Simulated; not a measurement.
A strain series on AgI (rocksalt): uniaxial along x, other directions held

AgI (rocksalt), relaxed with r2SCAN in a plane-wave code, then strained (uniaxial along x, other directions held; changes of length per length, axes as in the cell below) with the atoms relaxed again within the symmetry that is left. It is cubic, Fm-3m (No. 225); conventional cell a = 6.125 Å, 28.72 Å³ an atom. Ag is surrounded by 6 I at 3.06 Å; I is surrounded by 6 Ag at 3.06 Å. All values are calculated for a non-magnetic cell, which may be hypothetical.

```xyz
2
Lattice="0.0000 3.0626 3.0626 3.0626 0.0000 3.0626 3.0626 3.0626 0.0000" Properties=species:S:1:pos:R:3 pbc="T T T"
Ag    0.0000    0.0000    0.0000
I     3.0626    3.0626    3.0626
```

Gaps are the least over each mesh (PBE 8×8×8, r2SCAN 8×8×8, HSE06 6×6×6 when unstrained) and the special points, which keep their unstrained names; stress is the change from the unstrained cell, compression positive.

```
strain (%)  gap, PBE (eV)  gap, r2SCAN (eV)  gap, HSE06 (eV)  edges, HSE06  stress along the strain, r2SCAN (GPa)  energy rise, r2SCAN (meV/atom)
      -1.0          0.605             1.111            1.735         L → X                                  +0.62                             0.6
       0.0          0.680             1.193            1.820         L → X                                   0.00                             0.0
     +3.31          0.644             1.150            1.779         L → X                                  -1.50                             4.7
     +5.38          0.627             1.130            1.760         L → X                                  -2.10                            11.4
```

Between zero and the nearest strains the slope of the HSE06 gap against strain is +0.085 eV per percent for negative and -0.012 for positive strain; it falls either way, as happens when edge states split or other valleys take over.

No spin-orbit coupling is included; it can move band edges with weight on the heavy atoms by tenths of an eV.

The meshes of the hybrids are coarse, so their gaps aren't converged to the digits shown.

Wall time of the runs with 2 atoms in the input: PBE single point (4 runs), 1.2 to 3.7 s each; r2SCAN single point (4 runs), 3.3 to 6.9 s each; HSE06 single point (4 runs), 41 s to 2.1 min each. They ran on 2 to 4 threads (processor not recorded). Each time covers all that its run computed. The program was a development build.
